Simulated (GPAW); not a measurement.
# ZrAs (P6mm) in GPAW: convergence with smearing function

Aim: find how far smearing function must go before the results for ZrAs settle, at LDA. This setting moves, with any that are tied to it; all else stays.

All numbers are computed with GPAW 26.7.0; they aren't measurements. Logs are shortened: lines on timing, memory, paths and dates and some standing lists are left out, and cuts for length are marked. The log counts tension as positive stress, the text compression.

**1. The crystal as given**

The structure is hexagonal, space group P6mm (No. 183). The conventional cell has a = 2.949 Å, b = 2.949 Å, c = 5.810 Å, α = 90.00°, β = 90.00°, γ = 120.00°. Zr (site symmetry 6mm) is surrounded by 1 As at 2.34 Å. As (site symmetry 6mm) is surrounded by 1 Zr at 2.34 Å.

The cell was built by a generator and needn't be a form met in nature.

**2. With smearing function fermi-dirac**

File run.py:

```python
from ase.dft.bandgap import bandgap
from ase.io import read, write
from ase.units import GPa
from gpaw import GPAW, PW

atoms = read('ZrAs.xyz')

calc = GPAW(mode=PW(600),
            xc='LDA',
            kpts={'size': (8, 8, 4), 'gamma': True},
            occupations={'name': 'fermi-dirac', 'width': 0.1},
            nbands=19,
            convergence={'density': 1e-05, 'energy': 1e-05},
            maxiter=100,
            txt='gpaw.txt')
atoms.calc = calc
energy = atoms.get_potential_energy()
forces = atoms.get_forces()
stress = atoms.get_stress()
calc.write('gs.gpw')
write('result.traj', atoms)
print(f'Energy: {energy:.6f} eV')
print('Forces (eV/A):')
print(forces.round(4))
print('Stress (GPa):', (stress / GPa).round(3))
print('Fermi level:', round(calc.get_fermi_level(), 4), 'eV')
print(f'Gap: {bandgap(calc)[0]:.4f} eV, direct: {bandgap(calc, direct=True)[0]:.4f} eV')
```

File ZrAs.xyz:

```xyz
2
Lattice="2.9485508012 0.0000000000 0.0000000000 -1.4742754006 2.5535198982 0.0000000000 0.0000000000 0.0000000000 5.8100822700" Properties=species:S:1:pos:R:3 pbc="T T T"
Zr     0.0000000000      0.0000000000      2.2579658234
As     0.0000000000      0.0000000000      5.7292327093
```

Potentials or basis: the program's PAW data sets (release 1.2.1) made for this functional, pw.

On the command line:

```console
$ OMP_NUM_THREADS=1 python run.py
```

gpaw.txt:

```text
__  _  _
 | _ |_)|_||  |
 |__||  | ||/\| - 26.7.0

Input parameters:
  mode=PW(ecut=600.0),
  convergence={'density': 1e-05, 'energy': 1e-05},
  kpts=MonkhorstPack(size=(8, 8, 4), gamma=True),
  maxiter=100,
  nbands=19,
  occupations=Occupations(name='fermi-dirac', width=0.1),
  xc=XC(name='LDA')

Diagonalizing LCAO Hamiltonian
Converting LCAO to pw mode

       As

       Zr

Atoms  # Å, Bohr magnetons
|   | symbol |        x |        y |        z |    initial magnetic moments |
|---|--------|----------|----------|----------|-----------------------------|
| 0 |     Zr | 0.000000 | 0.000000 | 2.257966 | ( 0.0000,  0.0000,  0.0000) |
| 1 |     As | 0.000000 | 0.000000 | 5.729233 | ( 0.0000,  0.0000,  0.0000) |

Unit cell  # Å
| periodic |         x |        y |        z |  lengths |     angles |
|----------|-----------|----------|----------|----------|------------|
|      yes |  2.948551 | 0.000000 | 0.000000 | 2.948551 |  90.000000 |
|      yes | -1.474275 | 2.553520 | 0.000000 | 2.948551 |  90.000000 |
|      yes |  0.000000 | 0.000000 | 5.810082 | 5.810082 | 120.000000 |

Number of symmetries: 12
Symmetry operations  # r_c * U_cc + t_c -> r_c
|    | kind |            matrix            |
|----|------|------------------------------|
|  0 |  σ   |  1, 1, 0,  0,-1, 0,  0, 0, 1 |
|  1 |  C6  |  1, 1, 0, -1, 0, 0,  0, 0, 1 |
|  2 |  E   |  1, 0, 0,  0, 1, 0,  0, 0, 1 |
|  3 |  σ   |  1, 0, 0, -1,-1, 0,  0, 0, 1 |
|  4 |  σ   |  0, 1, 0,  1, 0, 0,  0, 0, 1 |
|  5 |  C3  |  0, 1, 0, -1,-1, 0,  0, 0, 1 |
|  6 |  C6  |  0,-1, 0,  1, 1, 0,  0, 0, 1 |
|  7 |  σ   |  0,-1, 0, -1, 0, 0,  0, 0, 1 |
|  8 |  σ   | -1, 0, 0,  1, 1, 0,  0, 0, 1 |
|  9 |  C2  | -1, 0, 0,  0,-1, 0,  0, 0, 1 |
| 10 |  C3  | -1,-1, 0,  1, 0, 0,  0, 0, 1 |
| 11 |  σ   | -1,-1, 0,  0, 1, 0,  0, 0, 1 |

BZ-sampling:
  Number of BZ points: 256
  Number of IBZ points: 30

  Monkhorst-Pack size: [8, 8, 4]
  Monkhorst-Pack shift: [0.0625, 0.0625, 0.125]

K-points  # in reciprocal-cell coordinates
|     |                                coordinates |     weight |
|-----|--------------------------------------------|------------|
|   0 | (  0.00000000,   0.00000000,   0.00000000) | 0.00390625 |
|   1 | (  0.00000000,   0.00000000,   0.25000000) | 0.00781250 |
|   2 | (  0.00000000,   0.00000000,   0.50000000) | 0.00390625 |
|   3 | (  0.12500000,   0.00000000,   0.00000000) | 0.02343750 |
|   4 | (  0.12500000,   0.00000000,   0.25000000) | 0.04687500 |
|   5 | (  0.12500000,   0.00000000,   0.50000000) | 0.02343750 |
|   6 | (  0.25000000,  -0.12500000,   0.00000000) | 0.02343750 |
|   7 | (  0.25000000,  -0.12500000,   0.25000000) | 0.04687500 |
|   8 | (  0.25000000,  -0.12500000,   0.50000000) | 0.02343750 |
|   9 | (  0.25000000,   0.00000000,   0.00000000) | 0.02343750 |
| ... |                                            |            |
|  29 | (  0.50000000,   0.50000000,   0.50000000) | 0.01171875 |

Plane wave coefficients: 1482
Cutoff: 600.0 eV

Spin-components: 1 (collinear spins)
Bands:           19
Projectors:      11
Spin-degeneracy: 2
Datatype:        complex128

Parallelization:
  kpt:    1
  domain: 1
  band:   1

Density:
  Valence electrons: 17.0
  Components: 1
  Grid points: [18 18 35]
  Charge: 0.0  # |e|

Potential:
  Grid points: [18 18 35]

species:
  Zr:
    name:    Zirconium
    Z:       40.0
    valence: 12
    core:    28
    charge:  0.0  # [|e|]
    compensation charges:
      type: gauss
      rc: 0.40  # [Å]
      lmax: 2
    cutoffs:
      filter: 2.39  # [Å]
      core: 1.59  # [Å]
    projectors
    | kind |    occ | energy [eV] | rcut [Å] |
    |------|--------|-------------|----------|
    |   4s |  2.000 |     -54.491 |    1.323 |
    |   5s |  2.000 |      -4.587 |    1.323 |
    |   4p |  6.000 |     -32.510 |    1.334 |
    |   5p |  0.000 |      -1.548 |    1.334 |
    |   4d |  2.000 |      -3.736 |    1.244 |
    |    d |        |      23.475 |    1.244 |

    Using partial waves for Zr as LCAO basis

  As:
    name:    Arsenic
    Z:       33.0
    valence: 5
    core:    28
    charge:  0.0  # [|e|]
    compensation charges:
      type: gauss
      rc: 0.33  # [Å]
      lmax: 2
    cutoffs:
      filter: 1.87  # [Å]
      core: 2.96  # [Å]
    projectors
    | kind |    occ | energy [eV] | rcut [Å] |
    |------|--------|-------------|----------|
    |   4s |  2.000 |     -14.691 |    1.058 |
    |   4p |  3.000 |      -5.342 |    1.058 |
    |    s |        |      12.520 |    1.058 |
    |    p |        |      21.869 |    1.058 |
    |    d |        |       0.000 |    1.058 |

    Using partial waves for As as LCAO basis

Reference energy: -159206.470519  # eV

eigensolver:
  PPCG
  Converge bands: occupied
  niter=2

density mixing:
  MSR1-Mixer
  Pratt-step length: 0.05
  Maximum mixing coefficient: 0.75
  Old densities: 10
  SVD Regularization: 0.005
  Good broyden scale: 1.0
  Trust region scale: 1.0
  Backstep threshold: 4.0
  History deletion threshold: 6.0
  Fourier metric: weight=20.0, sigma=0.015

occupation numbers:
  Fermi-Dirac:
    width: 0.1000  # eV

poisson solver:
  ecut: 4800.0  # eV

xc functional:
  name: None

convergence criteria:
- Maximum integral of absolute [dens]ity change: 1e-05 electrons / valence electron
- Maximum [total energy] change in last 3 cyles: 1e-05 eV / valence electron
- Maximum integral of absolute [eigenst]ate change: 4e-08 eV^2 / valence electron
maximum number of iterations: 100

SCF iterations
|iter     | |      energy | eigst |  dens |
|---------|-|-------------|-------|-------|
|iter:   1| |  -12.859874 | +0.15 |       |
|iter:   2| |  -12.530498 | -1.96 | -1.02 |
|iter:   3| |  -12.164548 | -2.14 | -1.13 |
|iter:   4| |  -12.106158 | -2.66 | -1.43 |
|iter:   5| |  -12.099165 | -3.11 | -1.81 |
|iter:   6| |  -12.098779 | -4.26 | -2.32 |
|iter:   7| |  -12.098526 | -5.00 | -2.59 |
|iter:   8| |  -12.098547 | -6.70 | -3.55 |
|iter:   9| |  -12.098547c| -7.83c| -4.09 |
|iter:  10| |  -12.098547c| -7.81c| -4.68 |
|iter:  11| |  -12.098547c| -8.88c| -5.60c|

Converged in 11 steps
Energy contributions relative to reference atoms: (reference = -159206.470519)

Energy contributions:
  Kinetic:          23.414987
  Coulomb:         -19.600266
  Zero:              0.361827
  External:          0.000000
  Xc:              -16.223783
  Entropy:          -0.102624
  Spinorbit:         0.000000
  ----------------------------
  Free energy:     -12.149859
  Extrapolated:    -12.098547

dipole moment: (-10.310734, -17.858716, 17.501578)  # |e|*Ang

Fermi level: 7.935
Eigenvalues  # (at kpt = [0.000, 0.000, 0.000])
| band index |      eig [eV] | occ [0-2] |
|------------|---------------|-----------|
|          0 |       -40.475 |     2.000 |
|          1 |       -18.849 |     2.000 |
|          2 |       -17.765 |     2.000 |
|          3 |       -17.765 |     2.000 |
|          4 |        -5.386 |     2.000 |
|          5 |         4.057 |     2.000 |
|          6 |         4.502 |     2.000 |
|          7 |         8.405 |     0.018 |
|          8 |         9.275 |     0.000 |
|          9 |         9.275 |     0.000 |
|         10 |        11.484 |     0.000 |
|         11 |        11.484 |     0.000 |
|         12 |        14.304 |     0.000 |
|         13 |        14.304 |     0.000 |
|         14 |        16.917 |     0.000 |
|        ... |               |           |
|         18 |        21.257 |     0.000 |

No gap
No difference between direct/indirect transitions

Forces  # eV/Ang
|        x |       y |        z |
|----------|---------|----------|
| -0.00000 | 0.00000 |  4.34950 |  # Zr   0
|  0.00000 | 0.00000 | -4.34948 |  # As   1

Stress tensor  # eV/Ang^3
|         x |         y |         z |
|-----------|-----------|-----------|
| -0.022332 | -0.000000 |  0.000000 |
|  0.000000 | -0.022332 |  0.000000 |
|  0.000000 |  0.000000 | -0.125250 |

# Writing to gs.gpw (mode='')
```

It took 20 s on 1 thread of Arm Neoverse V1, shared host; peak memory 0.15 GiB.

Results:

```yaml
Free_energy: -12.1499 eV
Pressure: 9.1 GPa
Largest_force: 4.349 eV/Å
Band_gap_on_the_k_mesh: none (metal or under the smearing width)
```

**3. With smearing function gaussian**

run.py, as its differences from that of step 2:

```diff
@@ -10,3 +10,3 @@
             kpts={'size': (8, 8, 4), 'gamma': True},
-            occupations={'name': 'fermi-dirac', 'width': 0.1},
+            occupations={'name': 'methfessel-paxton', 'order': 0, 'width': 0.1},
             nbands=19,
```

ZrAs.xyz is that of step 2.

Potentials or basis: the program's PAW data sets (release 1.2.1) made for this functional, pw.

On the command line:

```console
$ OMP_NUM_THREADS=1 python run.py
```

Wall time 19 s (1 thread of Arm Neoverse V1, shared host); peak memory 0.15 GiB.

It converged, with:

| Item | Value |
| --- | --- |
| Free energy | -12.1030 eV |
| Pressure | 8.7 GPa |
| Largest force | 4.425 eV/Å |
| Band gap on the k mesh | none (metal or under the smearing width) |

**4. With smearing function marzari-vanderbilt**

run.py, as its differences from that of step 3:

```diff
@@ -10,3 +10,3 @@
             kpts={'size': (8, 8, 4), 'gamma': True},
-            occupations={'name': 'methfessel-paxton', 'order': 0, 'width': 0.1},
+            occupations={'name': 'marzari-vanderbilt', 'width': 0.1},
             nbands=19,
```

ZrAs.xyz is that of step 3.

On the command line:

```console
$ OMP_NUM_THREADS=1 python run.py
```

It took 21 s on 1 thread of Arm Neoverse V1, shared host; peak memory 0.15 GiB.

Results (log left out):

```yaml
Free_energy: -12.0942 eV
Pressure: 8.7 GPa
Largest_force: 4.445 eV/Å
Band_gap_on_the_k_mesh: none (metal or under the smearing width)
```

**5. With smearing function methfessel-paxton**

run.py, as its differences from that of step 4:

```diff
@@ -10,3 +10,3 @@
             kpts={'size': (8, 8, 4), 'gamma': True},
-            occupations={'name': 'marzari-vanderbilt', 'width': 0.1},
+            occupations={'name': 'methfessel-paxton', 'width': 0.1, 'order': 1},
             nbands=19,
```

ZrAs.xyz is that of step 4.

On the command line:

```console
$ OMP_NUM_THREADS=1 python run.py
```

Run time: 21 s. Hardware: 1 thread of Arm Neoverse V1, shared host; peak memory 0.15 GiB.

The run converged. Its results:

| Quantity | Value |
| --- | --- |
| Free energy | -12.0933 eV |
| Pressure | 8.6 GPa |
| Largest force | 4.470 eV/Å |
| Band gap on the k mesh | none (metal or under the smearing width) |

**6. With smearing function tetrahedron-method**

run.py, as its differences from that of step 5:

```diff
@@ -10,3 +10,3 @@
             kpts={'size': (8, 8, 4), 'gamma': True},
-            occupations={'name': 'methfessel-paxton', 'width': 0.1, 'order': 1},
+            occupations={'name': 'tetrahedron-method'},
             nbands=19,
```

ZrAs.xyz is that of step 5.

Potentials or basis: the program's PAW data sets (release 1.2.1) made for this functional, pw.

On the command line:

```console
$ OMP_NUM_THREADS=1 python run.py
```

It took 20 s on 1 thread of Arm Neoverse V1, shared host; peak memory 0.15 GiB.

It converged, with:

* Free energy: -12.0081 eV
* Pressure: 9.6 GPa
* Largest force: 4.422 eV/Å
* Band gap on the k mesh: none (metal or under the smearing width)

**7. With smearing function improved-tetrahedron-method**

run.py, as its differences from that of step 6:

```diff
@@ -10,3 +10,3 @@
             kpts={'size': (8, 8, 4), 'gamma': True},
-            occupations={'name': 'tetrahedron-method'},
+            occupations={'name': 'improved-tetrahedron-method'},
             nbands=19,
```

ZrAs.xyz is that of step 6.

On the command line:

```console
$ OMP_NUM_THREADS=1 python run.py
```

Run time: 20 s. Hardware: 1 thread of Arm Neoverse V1, shared host; peak memory 0.16 GiB.

The run converged. Its results:

```
Free energy            : -12.0947 eV
Pressure               : 9.0 GPa
Largest force          : 4.469 eV/Å
Band gap on the k mesh : none (metal or under the smearing width)
```

**8. With smearing function fixed**

run.py, as its differences from that of step 7:

```diff
@@ -10,3 +10,3 @@
             kpts={'size': (8, 8, 4), 'gamma': True},
-            occupations={'name': 'improved-tetrahedron-method'},
+            occupations={'width': 0.0},
             nbands=19,
```

ZrAs.xyz is that of step 7.

On the command line:

```console
$ OMP_NUM_THREADS=1 python run.py
```

Wall time 22 s (1 thread of Arm Neoverse V1, shared host); peak memory 0.15 GiB.

Results (log left out):

* Free energy: -12.0919 eV
* Pressure: 8.5 GPa
* Largest force: 4.576 eV/Å
* Band gap on the k mesh: none (metal or under the smearing width)

**9. The series at a glance**

```
          smearing function  energy less the tightest run, at zero smearing (meV/atom)  pressure (GPa)  largest force (eV/Å)  SCF cycles  CPU time (s)  peak memory (GiB)
                fermi-dirac                                                      -3.34            9.07                 4.349          11            20               0.15
                   gaussian                                                      -0.81            8.72                 4.425          11            19               0.15
         marzari-vanderbilt                                                      -1.14            8.73                 4.445          12            21               0.15
          methfessel-paxton                                                      -0.51            8.56                 4.470          12            21               0.15
         tetrahedron-method                                                      41.89            9.58                 4.422          11            20               0.15
improved-tetrahedron-method                                                      -1.42            9.00                 4.469          11            19               0.16
                      fixed                                                       0.00            8.51                 4.576          12            21               0.15
```

Not settled before the last step: the energy (to 1 meV/atom), the pressure (to 0.1 GPa), the largest force (to 0.005 eV/Å). Narrower smearing needs a denser k mesh, so at a fixed mesh the narrowest width isn't the most accurate. The tightest run that finished is the yardstick and may itself not be fully converged.

Caveats: forces of over 1 eV/Å show positions far from the minimum, so gaps and moduli don't describe the material at rest.
